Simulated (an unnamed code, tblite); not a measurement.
## A script for CdI2 (GFN1-xTB)

These are simulated results from tblite 0.8.0, not measurements. The cell was built from a prototype and was relaxed with r2SCAN+rVV10 in plane waves (unnamed code). Not every such cell is a known phase. All runs are without spin polarisation.

The symmetry is R-3m (No. 166, trigonal); conventional cell a = 4.251 Å, c = 20.679 Å, 35.95 Å³ an atom. Cd has 6 I at 2.99 Å; I has 3 Cd at 2.99 Å.

tblite solves periodic systems at the zone centre alone, so the script builds a cluster of 3×3×1 conventional cells (81 atoms), which folds in a coarse mesh of k points.

Input script:

```python
import json
from ase import Atoms
from ase.build import make_supercell
from ase.units import Bohr, GPa, Hartree
from tblite.interface import Calculator

atoms = Atoms(['Cd', 'I', 'I'],
              cell=[[2.125272, 1.227027, 6.892966], [-2.125272, 1.227027, 6.892966], [0.0, -2.454053, 6.892966]],
              scaled_positions=[[-0.0, -0.0, -0.0], [0.250336, 0.250336, 0.250336], [0.749664, 0.749664, 0.749664]],
              pbc=True)
cluster = make_supercell(atoms, [[3, -3, 0], [0, 3, -3], [1, 1, 1]])
calc = Calculator('GFN1-xTB', cluster.numbers, cluster.positions / Bohr, lattice=cluster.cell[:] / Bohr, periodic=cluster.pbc)
calc.set('temperature', 0.02 / Hartree)
calc.set('max-iter', 150)
res = calc.singlepoint()
levels = res.get('orbital-energies') * Hartree
nv = round(res.get('orbital-occupations').sum() / 2)
cells = len(cluster) // len(atoms)
out = {'energy_per_cell': res.get('energy') * Hartree / cells, 'homo': levels[nv - 1], 'lumo': levels[nv],
       'stress': (-res.get('virial') * Hartree / cluster.get_volume() / GPa).tolist(), 'charges': res.get('charges')[:len(atoms)].tolist(), 'electrons': 2 * nv / cells}
json.dump(out, open('results.json', 'w'))
for key, value in out.items():
    print(key, value)
```

Command: `python run.py`.

What it printed:

```
------------------------------------------------------------
  cycle        total energy    energy error   density error
------------------------------------------------------------
      1     -238.3646609276  -2.3786491E+02   4.2796165E-01
      2     -238.4965358714  -1.3187494E-01   2.6998478E-01
      3     -238.6893649954  -1.9282912E-01   2.0552146E-01
      4     -239.8529905330  -1.1636255E+00   3.1304188E-03
      5     -239.8530225536  -3.2020616E-05   6.2673507E-04
      6     -239.8530265459  -3.9922741E-06   1.0439675E-04
      7     -239.8530270272  -4.8136101E-07   3.3204031E-05
      8     -239.8530271064  -7.9122060E-08   1.4170081E-06
------------------------------------------------------------

energy_per_cell -241.73086332237702
homo -10.43494515569656
lumo -7.202567088511906
stress [[3.4799112700655686, 4.155070715793735e-06, -4.474098869677139e-08], [4.155070716012258e-06, 3.479907656185327, 2.5164548557467993e-08], [-4.4740988794728014e-08, 2.5164548455656397e-08, -0.46417387405779414]]
charges [0.16435279660833102, -0.08217380736741782, -0.08217448445676567]
electrons 16.0
```

The cycle table is in hartree for the whole cluster, and the lines after it are in eV (the energy for one cell). The printed stress is in GPa and positive in compression, and the pressure is its mean diagonal.

GFN1-xTB gives a gap of 3.23 eV. On the same cell, plane-wave PBE (unnamed code, 8×8×8 k points and the special points) gives a gap of 2.07 eV and r2SCAN a gap of 2.50 eV; on shared hosts these took about 11 and 29 core-seconds on the 3-atom cell. Spin-orbit coupling, left out in all these runs, can cut or reorder the gap by tenths of an eV, up to about 1 eV with Pb or Bi. xTB was fitted to molecules, so gaps, charges and pressures of solids can be far off, and the gap also depends on the size of the cluster.

The same script was run on cells scaled at fixed shape and fractional coordinates:

```csv
volume (Å³/atom),energy (meV/atom),"pressure (GPa, positive in compression)",gap (eV)
31.64,142.7,9.25,3.44
33.79,47.8,5.10,3.36
35.95,0.0,2.17,3.23
38.11,-14.1,0.03,3.08
40.26,-3.5,-1.52,2.91
```

A Birch-Murnaghan fit puts the minimum at 38.15 Å³/atom, 6.1 % above the given cell, with a bulk modulus of 31.7 GPa at fixed shape.

xTB was fitted mostly to molecules, and a small cluster samples few k points, so gaps, pressures and kinks along a curve can be far from a solid's.

No spin-orbit coupling is included; it can move band edges with weight on the heavy atoms by tenths of an eV.
